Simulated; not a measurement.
The calculation used DFT PBE, scalar-relativistic, plane waves, PAW. All cells share a 420 eV cutoff and Γ-centred k meshes spaced about 0.3 Å⁻¹ or finer (0.25 for metals, 2π included). No spin polarisation in the final relaxations.

All energies are static (0 K, no zero-point motion). All come from trial cells, and lower structures may exist.

Question: Order these relaxed structures of AlRu₅ by energy, lowest first, with the energy over the lowest of them.
A.

```cif
data_structure
_symmetry_space_group_name_H-M 'P-62m'
_symmetry_Int_Tables_number 189
_cell_length_a 4.7007
_cell_length_b 4.7007
_cell_length_c 4.3515
_cell_angle_alpha 90.000
_cell_angle_beta 90.000
_cell_angle_gamma 120.000
_cell_volume 83.27
loop_
_atom_site_label
_atom_site_type_symbol
_atom_site_symmetry_multiplicity
_atom_site_Wyckoff_symbol
_atom_site_fract_x
_atom_site_fract_y
_atom_site_fract_z
_atom_site_occupancy
Al1 Al 1 a 0.00000 0.00000 0.00000 1
Ru1 Ru 3 g 0.33143 0.00000 0.50000 1
Ru2 Ru 2 c 0.66667 0.33333 0.00000 1
```

B.

```cif
data_structure
_symmetry_space_group_name_H-M 'P4/mmm'
_symmetry_Int_Tables_number 123
_cell_length_a 2.7460
_cell_length_b 2.7460
_cell_length_c 10.9947
_cell_angle_alpha 90.000
_cell_angle_beta 90.000
_cell_angle_gamma 90.000
_cell_volume 82.91
loop_
_atom_site_label
_atom_site_type_symbol
_atom_site_symmetry_multiplicity
_atom_site_Wyckoff_symbol
_atom_site_fract_x
_atom_site_fract_y
_atom_site_fract_z
_atom_site_occupancy
Al1 Al 1 a 0.00000 0.00000 0.00000 1
Ru1 Ru 2 h 0.50000 0.50000 0.16303 1
Ru2 Ru 2 g 0.00000 0.00000 0.32678 1
Ru3 Ru 1 d 0.50000 0.50000 0.50000 1
```

C.

```cif
data_structure
_symmetry_space_group_name_H-M 'P-6m2'
_symmetry_Int_Tables_number 187
_cell_length_a 2.7503
_cell_length_b 2.7503
_cell_length_c 12.6732
_cell_angle_alpha 90.000
_cell_angle_beta 90.000
_cell_angle_gamma 120.000
_cell_volume 83.02
loop_
_atom_site_label
_atom_site_type_symbol
_atom_site_symmetry_multiplicity
_atom_site_Wyckoff_symbol
_atom_site_fract_x
_atom_site_fract_y
_atom_site_fract_z
_atom_site_occupancy
Al1 Al 1 a 0.00000 0.00000 0.00000 1
Ru1 Ru 2 h 0.33333 0.66667 0.16501 1
Ru2 Ru 2 g 0.00000 0.00000 0.33226 1
Ru3 Ru 1 d 0.33333 0.66667 0.50000 1
```

Answer: C (0 meV/atom), B (39 meV/atom), A (66 meV/atom). Forms: C Al and Ru ordered on hcp sites, P-6m2; B Al and Ru ordered on fcc sites, P4/mmm; A Al and Ru ordered on hcp sites, P-62m. Counting all near atoms (those within 1.25 times the shortest distance at each site): C has Al 12, Ru 12; B has Al 12, Ru 12; A has Al 12, Ru 12.

With atoms moved at random, P-6m2 and P4/mmm came back. Without a clear test, and held by symmetry: P-62m. Some types were kept out of the candidates beforehand, so the set may lack a known form.

Run times: 6 of the runs behind this (PBE cell relaxation; inputs of 6 atoms) took 9.7 to 67 s of wall time each (median 24 s), on one thread of Intel Xeon 6975P-C (Granite Rapids). Launch command: `dft run input.yaml --threads 1 --pin off --max-ram 2560MiB --backend cpu --events-out ev --progress --plain --runs-dir out`. The hosts were shared, and the program was a development build.
